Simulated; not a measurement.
Tubes are rolled from the relaxed SnSe monolayer (P3m1, bond 2.74 Å, gap on the mesh 2.26 eV), with Sn inside where it is buckled; atoms and period are relaxed, and energies count from the flat sheet.

Computed with DFT PBE, scalar-relativistic, plane waves, PAW.

Cutoff 420 eV, Gaussian smearing of 0.05 eV, energies at zero smearing, symmetry of each start kept, no spin polarisation.

| start | atoms | k mesh | excess energy (meV/atom) | period (Å) | mean diameter (Å) | gap on the mesh (eV) | highest filled level or Fermi level under vacuum (eV) |
| --- | --- | --- | --- | --- | --- | --- | --- |
| (3,3) | 12 | 1×1×12 | 147.8 | 4.236 | 6.59 | 0.99 | 5.58 |
| (4,4) | 16 | 1×1×12 | 84.2 | 4.095 | 8.58 | 1.44 | 5.70 |

Cost: 2 runs of about 52 core-minutes in all, on Arm Neoverse V1 (shared hosts).